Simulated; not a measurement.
## PbFCl-type ThNCl

Level of theory: DFT, PBE, scalar-relativistic, no spin polarisation; plane waves to 420 eV with PAW datasets, 6×6×4 k-mesh, Gaussian smearing of 0.05 eV. The datasets are the program's generated set soft_2.

```xyz
6
Lattice="4.0946 0.0000 0.0000 0.0000 4.0946 0.0000 0.0000 0.0000 7.0494" Properties=species:S:1:pos:R:3 pbc="T T T"
Th    2.0473    0.0000    1.1546
Th    0.0000    2.0473    5.8948
N     0.0000    0.0000    0.0000
N     2.0473    2.0473    0.0000
Cl    2.0473    0.0000    4.3919
Cl    0.0000    2.0473    2.6575
```

The cell came from substitution into a structure type; whether the compound takes it is for experiment to say.

At this volume the pressure is -0.07 GPa.

Path: Γ–X–M–Γ–Z–R–A–Z | X–R | M–A, with Γ = (0.000, 0.000, 0.000), X = (0.000, 0.500, 0.000), M = (0.500, 0.500, 0.000), Z = (0.000, 0.000, 0.500), R = (0.000, 0.500, 0.500), A = (0.500, 0.500, 0.500) in reciprocal vectors of the calculation's cell.

Task: Is it a metal or an insulator, and if it has a gap, where are the band edges on this path?

Result: An insulator with a gap of 2.51 eV on the path, the valence band topping between A and Z and the conduction band bottoming at Γ; the smallest direct gap is 2.82 eV.

Bands as a text map, energy in eV from the Fermi level (dashes), each leg drawn with the same width:
```
  1.79 |   *               *        **                  **                 
  1.61 |  *                       **                                       
  1.43 |                    *   **                                         
  1.25 |**                   ***                                           
  1.07 |                                                                   
  0.89 |                                                                   
  0.71 |                                                                   
  0.54 |                                                                   
  0.36 |                                                                   
  0.18 |                                                                   
  0.00 |-------------------------------------------------------------------
 -0.18 |                                                                   
 -0.36 |                                                                   
 -0.54 |                                                                   
 -0.71 |                                                                   
 -0.89 |                                                                   
 -1.07 |                                                                   
 -1.25 |                **                          **                     
 -1.43 |               *  **           **          *  **                   
 -1.61 |**          ***     ***********  *      ****    **         ********
 -1.79 |  ****    **   *    *        **       **       **                  
 -1.96 |   *  *  *      *              *  *  *      * *                    
 -2.14 |       **     *                    **     *  *    *****************
 -2.32 |    *       ** *   *           ****     ** * **                    
 -2.50 |     **    *    **            *  * *****   **  *         **        
 -2.68 |     *    *      **          *    *     *** **  *     ***       ***
 -2.86 |***** * ****    **********       * **  *   *  *     *******    *   
 -3.04 |**** ****   *    *************  ***  **     ** *******        *    
        Γ      X      M      Γ      Z      R      A      ZX       RM      A
```

Formal charges Th⁴⁺, N³⁻, Cl⁻ balance and leave closed shells on every ion, so a band insulator is expected, and the gap is 2.51 eV.

Within 0.6 eV of the edges the projected states are 68 % N 2p at the top of the valence band and 62 % Th 5f at the bottom of the conduction band. The valence edge mixes anion p with metal states, so the bond is partly covalent and the gap isn't a plain transfer from N to Th.

Kohn–Sham gaps of semilocal functionals lie under measured ones, often by a third or more. No spin–orbit coupling, a notable omission for heavy elements.

Run time: the PBE single point behind this (6 atoms in its input) needed 18 s of wall time on 4 threads (processor not recorded). The program was a development build.
